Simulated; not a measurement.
Computed with DFT PBE, scalar-relativistic, plane waves, PAW. All cells share a 420 eV cutoff and Γ-centred k meshes spaced at most about 0.3 Å⁻¹ (about 0.25 or finer for metals, 2π included). No spin polarisation.

These are static total energies at zero pressure.

Compare these two cells of Sn2Bi3O3, each relaxed at this level.

A. Space group I4/mmm (No. 139), tetragonal, a = 3.723 Å, c = 25.068 Å. Sn has 4 O at 2.23 Å; Bi on a site of symmetry 4mm is surrounded by 1 O at 2.47 Å; Bi on a site of symmetry 4/mmm has 4 O at 2.63 Å; O on a site of symmetry -4m2 is surrounded by 4 Sn at 2.23 Å and 4 O at 2.63 Å; O on a site of symmetry 4/mmm has 2 Bi at 2.47 Å and 4 Bi at 2.63 Å.

B. Space group R-3m (No. 166), trigonal, a = 3.480 Å, c = 51.104 Å. Around Sn lie 3 O at 2.19 Å and 3 O at 2.52 Å; Bi on a site of symmetry 3m has 9 Bi at 3.48–3.51 Å and 3 O at 3.81 Å; Bi on a site of symmetry -3m has 12 Bi at 3.48–3.51 Å; O on a site of symmetry -3m has 6 Sn at 2.52 Å; O on a site of symmetry 3m has 3 Sn at 2.19 Å, 3 O at 3.14 Å, 6 O at 3.48 Å and 3 Bi at 3.81 Å.

**Question.** Which form is favoured at zero pressure, and by what margin per atom?

**Answer.** A is lower, by 94 meV/atom. A has space group I4/mmm (No. 139), 21.7 Å³/atom and no gap on its mesh; B has space group R-3m (No. 166), 22.3 Å³/atom and no gap. Counting O atoms around Bi and Sn (those within 1.25 times the shortest such distance or 1.15 times the sum of covalent radii, 1.27 where that leaves under three; a plus sign parts nearer from farther groups; the shortest distance is added where it exceeds 1.18 times the sum of covalent radii; a slash parts the counts of unlike sites), A has Sn 4, Bi 1/4 from 2.6 Å and B has Sn 3+3, Bi 3 from 3.8 Å/6+6 from 6.4 Å. Both come from invented guesses.

Weakly bound directions are ill-defined at this level, which has no dispersion term (I4/mmm, R-3m), and this can change margins and order among such cells. These runs have no spin–orbit coupling, which can matter for Bi. In I4/mmm, R-3m an odd number of electrons in the primitive cell allows no gap without spin; a larger cell or a magnetic state could open one. Cells relaxed within their symmetry can be saddle points.
